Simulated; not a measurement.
## 4 guesses for Sn₂As₃ and where they end

Level of theory: DFT PBE, scalar-relativistic, plane waves, PAW. All cells share a 420 eV cutoff and Γ-centred k meshes spaced at most about 0.3 Å⁻¹ (about 0.25 or finer for metals, 2π included). No spin polarisation in the final relaxations.

Each guess was relaxed in cell and atoms at zero pressure, within the symmetry of its start. These are static total energies at zero pressure. Coordination counts As atoms around Sn (those within 1.25 times the shortest such distance or 1.15 times the sum of covalent radii, 1.27 where that leaves under three; a plus sign parts nearer from farther groups; the shortest distance is added where it exceeds 1.18 times the sum of covalent radii; a slash parts the counts of unlike sites).

| guess | made from | start group | V start (Å³/atom) | end group | V end (Å³/atom) | coordination at the end | gap on mesh (eV) | E over the lowest end (meV/atom) |
| --- | --- | --- | --- | --- | --- | --- | --- | --- |
| 1 | random cell | Pm-3m | 26.3 | Pm-3m | 28.9 | Sn 6/12 from 3.7 Å | 0 | 672 |
| 2 | Cu3Te2 type | P4mm | 23.2 | P4mm | 26.5 | Sn 5/4+4 | 0 | 139 |
| 3 | Dy2O3 type | P-3m1 | 21.8 | P-3m1 | 25.5 | Sn 3+3 | 0 | 0 |
| 4 | random cell | P6/mmm | 31.5 | ? | ? | ? | ? | ? |

Guess 4 as it starts:

```
Sn As
1.0
     4.43718    0.00000    0.00000
    -2.21859    3.84271    0.00000
     0.00000    0.00000    9.22730
Sn As
2 3
Direct
  0.33333 0.66667 0.00000
  0.66667 0.33333 0.00000
  0.50000 0.00000 0.50000
  0.00000 0.50000 0.50000
  0.50000 0.50000 0.50000
```

Question: Fill in the missing row: what does this guess relax into, and where does it rank?

Answer: It ends in space group P6/mmm (No. 191), with a = 5.584 Å, c = 5.410 Å, 29.2 Å³/atom and no gap. It lies 199 meV/atom over the lowest end, above guess 2 and below guess 1. Counting As atoms around Sn, this end has Sn 6 from 3.1 Å and the lowest (guess 3) has Sn 3+3.

```yaml
crystal:
  lattice:
    - [5.58402, 0.00000, 0.00000]
    - [-2.79201, 4.83590, 0.00000]
    - [0.00000, 0.00000, 5.41010]
  atoms:
    - { symbol: Sn, position: [0.33333, 0.66667, 0.00000] }
    - { symbol: Sn, position: [0.66667, 0.33333, 0.00000] }
    - { symbol: As, position: [0.50000, 0.00000, 0.50000] }
    - { symbol: As, position: [0.00000, 0.50000, 0.50000] }
    - { symbol: As, position: [0.50000, 0.50000, 0.50000] }
```

Energies over the elements count from the elements' standard structures at the same level, with no fitted energy shifts. The references include grey tin.

Question: Is the lowest end bound against the elements?

Answer: No: its formation energy is +0.07 eV/atom. It can't be a ground state, since the elements alone are lower.

In P-3m1, P4mm, P6/mmm, Pm-3m an odd number of electrons in the primitive cell allows no gap without spin; a larger cell or a magnetic state could open one. A magnetic state wasn't ruled out in cells without spin, among them P-3m1, P4mm, P6/mmm, Pm-3m. The reference form of As is held partly by dispersion forces, which this level lacks. Cells relaxed within their symmetry can be saddle points. A lower structure may well exist outside this small set. Some types were kept out of the candidates beforehand, so the set may lack a known form.

Cost: 4 of the runs behind this (PBE cell relaxation; inputs of 5 atoms) needed 91 s to 20 min of wall time each, on one thread of Intel Xeon at 2.5 GHz (Skylake/Cascade Lake). Launch command: `dft run input.yaml --threads 1 --pin off --max-ram 2560MiB --backend cpu --events-out ev --progress --plain --runs-dir out`. The hosts were shared with other jobs. The program was a development build.
